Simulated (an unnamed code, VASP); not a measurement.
GaAs in VASP and in the unnamed code

```
Ga As
1.0
     4.04985    0.00000    0.00000
    -2.02493    3.50728    0.00000
     0.00000    0.00000    6.67482
Ga As
2 2
Direct
  0.33333 0.66667 0.00095
  0.66667 0.33333 0.50095
  0.33333 0.66667 0.37505
  0.66667 0.33333 0.87505
```

Alike in both runs: functional PBE; k mesh 9 × 9 × 5; occupations fermi-dirac, width 0.05 eV; no spin polarisation.

The unnamed code relaxed the structure, and its values are those at the end. VASP's run is a single point on that final structure, the one shown.

|  | VASP | unnamed code |
| --- | --- | --- |
| version | VASP 6.6.1 | unnamed code |
| potentials or method | VASP PAW PBE potentials, release 64 (Ga_d, As) | PAW with the unnamed code's default frozen-core files, scalar-relativistic |
| plane-wave cutoff (eV) | 520 | 420 |
| valence electrons in the cell | 36 | 56 |

|  | VASP | unnamed code | unnamed code less VASP |
| --- | --- | --- | --- |
| pressure (GPa) | 0.2 | 0.0 | -0.18 |

With one functional, cell and mesh, what is left measures potentials, basis and numerics. The two sets of potentials don't hold the same shells in valence.

How long it took:

- unnamed code: 49 s of wall time on 1 thread of an Intel Xeon Platinum 8259CL (Skylake/Cascade Lake), started by `dft run input.yaml --threads 1 --pin off --max-ram 3072MiB --backend cpu --events-out ev --progress --plain --runs-dir out`.

Each run was timed once on a host shared with other jobs, which can slow it. The unnamed code's time covers its whole relaxation, of 5 steps. The unnamed code was a development build.
